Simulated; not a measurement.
# ScAlCO: a short molecular-dynamics run

Aim: set ScAlCO (a slab, 16 atoms, not relaxed) in motion for 20 steps of 1 fs under a Nosé-Hoover thermostat at 600 K, and see how temperature, energy and positions respond.

Method: DFT PBEsol, plane waves, PAW, scalar-relativistic, no spin polarisation.

## Step 1: Starting point

The cell holds 16 atoms (C4Al4O4Sc4): a = 10.190 Å, b = 3.344 Å, c = 16.191 Å, α = 90.00°, β = 90.00°, γ = 96.69°.

As a file:

```
CELL_PARAMETERS angstrom
10.19032 0.00000 0.00000
-0.38931 3.32117 0.00000
0.00000 0.00000 16.19131
ATOMIC_POSITIONS crystal
Sc 0.97362 0.49576 0.15802
Sc 0.96059 0.06137 0.33597
Sc 0.49100 0.71902 0.07100
Sc 0.46808 0.25018 0.24658
Al 0.20383 0.09788 0.11052
Al 0.17961 0.64900 0.28629
Al 0.77878 0.33843 0.02854
Al 0.75270 0.90437 0.20281
O 0.59758 0.24647 0.01816
O 0.57627 0.80287 0.19051
O 0.39196 0.17178 0.12665
O 0.36661 0.74085 0.30337
C 0.84908 0.90640 0.09072
C 0.81767 0.45811 0.26303
C 0.13927 0.53899 0.04670
C 0.11061 0.07851 0.22886
```

## Step 2: Molecular dynamics

File input.yaml:

```yaml
crystal:
  lattice:
    - [10.190322, 0.0, 0.0]
    - [-0.389314, 3.321167, 0.0]
    - [0.0, 0.0, 16.191306]
  atoms:
    - { symbol: Sc, position: [0.973622, 0.495762, 0.158019] }
    - { symbol: Sc, position: [0.960588, 0.061372, 0.335968] }
    - { symbol: Sc, position: [0.491001, 0.719016, 0.070996] }
    - { symbol: Sc, position: [0.468084, 0.250181, 0.246585] }
    - { symbol: Al, position: [0.203827, 0.097885, 0.110518] }
    - { symbol: Al, position: [0.179612, 0.648999, 0.286289] }
    - { symbol: Al, position: [0.778779, 0.33843, 0.028539] }
    - { symbol: Al, position: [0.752704, 0.904366, 0.202812] }
    - { symbol: O, position: [0.597577, 0.246471, 0.018163] }
    - { symbol: O, position: [0.576269, 0.802867, 0.190505] }
    - { symbol: O, position: [0.391956, 0.171775, 0.126647] }
    - { symbol: O, position: [0.366607, 0.740849, 0.303367] }
    - { symbol: C, position: [0.849076, 0.906401, 0.090724] }
    - { symbol: C, position: [0.817672, 0.458109, 0.263027] }
    - { symbol: C, position: [0.139268, 0.538989, 0.046697] }
    - { symbol: C, position: [0.110608, 0.078513, 0.228856] }
kpoints:
  mp_grid: { grid: [2, 4, 1] }
magnetization:
  spin_polarized: false
scf:
  occupations: { method: fermi_dirac, width: 0.1 }
hamiltonian:
  pseudopotentials: { kind: paw }
  xc: pbesol
basis:
  ecutwfc: 420
md:
  timestep: 1.0
  n_steps: 20
  ensemble: nvt_nose_hoover
  temperature: 600.0
  initial_velocities: maxwell_boltzmann
  seed: 510536
```

Run with:

```sh
$ dft run input.yaml --threads 2 --pin off --max-ram 2560MiB --backend cpu --events-out ev --progress --plain --runs-dir out
```

Before running it: what results should come out? Wanted: temperature, first and last step; temperature, second half; potential energy, second half; largest change of the conserved energy; mean square displacement, second half.

The runs gave:

| quantity | value |
| --- | --- |
| length | 20 steps of 1 fs |
| temperature, first and last step | 600 and 864 K |
| temperature, second half | mean 739 K, from 633 to 864 K |
| potential energy, second half | -17 meV/atom from the start |
| largest change of the conserved energy | 0.03 meV/atom |
| mean square displacement, second half | C 0.043, O 0.010, Al 0.009, Sc 0.006 Å² |

**Reading.** Against a set 600 K the second half averages 739 K, going from 633 to 864 K over that half; the potential energy of that half lies 17 meV/atom under the start, so the atoms have moved to lower-lying arrangements, and the energy set free heats the cell. The conserved energy strays from its start by at most 0.03 meV/atom, under 0.1 % of the mean kinetic energy, so a step of 1 fs is short enough over this time. No atom gets farther than 0.36 Å from its start, with the drift of the whole removed, against a typical distance of 1.9 Å between sites at the start. Settings off the usual here: hamiltonian.xc. Averages from a run of 20 fs with 16 atoms are rough.

Run time: the run behind this (16 atoms in its input) took 4.5 min of wall time on 2 threads (processor not recorded). The program was a development build.
